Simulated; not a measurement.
# Sn started on an Al site and Sn started on an Al site in spinel ZnAl2O4, 56 atoms, charge 0

Wanted: geometry and frontier levels of the defect cell, compared across PBEsol and HSE06.

Program: an electronic-structure code, PAW, plane waves. These are calculated values, not measurements.

### Step 1. The starting cell

56 atoms (8 Zn, 2 Sn, 32 O, 14 Al); a = 8.091 Å, b = 8.091 Å, c = 8.091 Å, α = 90.00°, β = 90.00°, γ = 90.00°. All atoms were shaken off their sites by about 0.02 Å along each axis. Defect site 1: (0.500, 0.500, 0.500). Defect site 2: (0.500, 0.000, 0.000).

Steps to follow: (2) PBEsol relaxation at the single k point (¼, ¼, ¼), on 8 threads of AMD EPYC 7R13; (3) HSE06 single point at the single k point (¼, ¼, ¼), on 8 threads of AMD EPYC 7R13.

### Step 2. Relaxation of the positions (PBEsol)

in.yaml

```yaml
crystal:
  lattice:
    - [8.090807, 0.000000, 0.000000]
    - [0.000000, 8.090807, 0.000000]
    - [0.000000, 0.000000, 8.090807]
  atoms:
    - { symbol: Zn, position: [0.871989, 0.376694, 0.372925] }
    - { symbol: Zn, position: [0.371655, 0.871459, 0.375328] }
    - { symbol: Zn, position: [0.376348, 0.378878, 0.875191] }
    - { symbol: Zn, position: [0.119885, 0.123388, 0.125196] }
    - { symbol: Zn, position: [0.878719, 0.873821, 0.876925] }
    - { symbol: Zn, position: [0.627217, 0.625520, 0.123804] }
    - { symbol: Zn, position: [0.627111, 0.124995, 0.624443] }
    - { symbol: Zn, position: [0.122828, 0.627954, 0.630953] }
    - { symbol: Sn, position: [0.497759, 0.999395, 0.003759] }
    - { symbol: Sn, position: [0.501009, 0.500173, 0.499293] }
    - { symbol: O, position: [0.514818, 0.016283, 0.233298] }
    - { symbol: O, position: [0.734985, 0.232565, 0.233551] }
    - { symbol: O, position: [0.514030, 0.236450, 0.016848] }
    - { symbol: O, position: [0.737060, 0.010423, 0.012395] }
    - { symbol: O, position: [0.013095, 0.515375, 0.235089] }
    - { symbol: O, position: [0.231949, 0.737183, 0.236489] }
    - { symbol: O, position: [0.013671, 0.737296, 0.011676] }
    - { symbol: O, position: [0.239198, 0.515733, 0.014419] }
    - { symbol: O, position: [0.015375, 0.015185, 0.735950] }
    - { symbol: O, position: [0.238407, 0.237229, 0.735146] }
    - { symbol: O, position: [0.014424, 0.234010, 0.513094] }
    - { symbol: O, position: [0.241311, 0.013159, 0.514295] }
    - { symbol: O, position: [0.263789, 0.264537, 0.264235] }
    - { symbol: O, position: [0.486744, 0.484017, 0.260843] }
    - { symbol: O, position: [0.489609, 0.264895, 0.482233] }
    - { symbol: O, position: [0.264645, 0.485497, 0.487808] }
    - { symbol: O, position: [0.510190, 0.515182, 0.735211] }
    - { symbol: O, position: [0.734680, 0.739446, 0.734805] }
    - { symbol: O, position: [0.512107, 0.737851, 0.515479] }
    - { symbol: O, position: [0.734411, 0.512922, 0.514583] }
    - { symbol: O, position: [0.763782, 0.759935, 0.266322] }
    - { symbol: O, position: [0.987162, 0.984461, 0.262287] }
    - { symbol: O, position: [0.985659, 0.765157, 0.485592] }
    - { symbol: O, position: [0.768210, 0.991062, 0.486774] }
    - { symbol: O, position: [0.763225, 0.259714, 0.767082] }
    - { symbol: O, position: [0.984833, 0.478192, 0.764636] }
    - { symbol: O, position: [0.985231, 0.263980, 0.987434] }
    - { symbol: O, position: [0.767259, 0.482656, 0.989078] }
    - { symbol: O, position: [0.265960, 0.767991, 0.764210] }
    - { symbol: O, position: [0.481557, 0.984511, 0.767116] }
    - { symbol: O, position: [0.482732, 0.762499, 0.987940] }
    - { symbol: O, position: [0.257115, 0.985627, 0.985861] }
    - { symbol: Al, position: [0.745723, 0.250304, 0.004505] }
    - { symbol: Al, position: [0.748875, 0.999710, 0.249850] }
    - { symbol: Al, position: [0.997111, 0.500736, 0.000543] }
    - { symbol: Al, position: [0.253215, 0.747294, 0.002568] }
    - { symbol: Al, position: [0.000342, 0.998086, 0.501285] }
    - { symbol: Al, position: [0.252529, 0.252354, 0.503191] }
    - { symbol: Al, position: [0.252015, 0.498877, 0.250740] }
    - { symbol: Al, position: [0.496409, 0.251097, 0.252474] }
    - { symbol: Al, position: [0.748804, 0.751776, 0.499224] }
    - { symbol: Al, position: [0.253696, 0.994607, 0.752505] }
    - { symbol: Al, position: [0.751544, 0.502951, 0.751391] }
    - { symbol: Al, position: [0.999612, 0.750129, 0.251262] }
    - { symbol: Al, position: [0.998831, 0.249983, 0.748436] }
    - { symbol: Al, position: [0.500909, 0.749064, 0.750130] }
  symmetry: { detect: false }
kpoints:
  mp_grid: { grid: [1, 1, 1], shift: [0.25, 0.25, 0.25] }
hamiltonian:
  xc: pbesol
scf:
  occupations: { method: fermi_dirac, width: 0.01 }
relax:
  f_tol: 0.03
  max_steps: 80
  escape_saddle: false
  adjacent_minimum: "off"
output:
  forces: true
  eigenvalues: true
  populations: true
```

Launch:

```bash
dft run in.yaml --threads 8 --pin off --max-ram 13300MiB --runs-dir r --events-out ev --progress --plain
```

Further steps of the session: HSE06 single point.

**Question.** What will these runs give? Wanted: for each run, top filled to lowest empty.

As calculated:

```
             level                     time  top filled to lowest empty (eV)
PBEsol, relaxation     52 s (8 CPU threads)                             1.52
             HSE06  1.9 min (8 CPU threads)                             2.53
```

| quantity | value |
| --- | --- |
| relaxation | 10 recorded steps, 4.43 eV gained |
| largest shift | 0.41 Å (O26) |

**In words.** The relaxation lowers the energy by 4.43 eV; the largest shift is 0.41 Å (O26). At the same k points, PBEsol gives a spacing 1.01 eV smaller than the 2.53 eV of HSE06. In a defect cell this spacing can involve defect levels, so it need not be the gap.
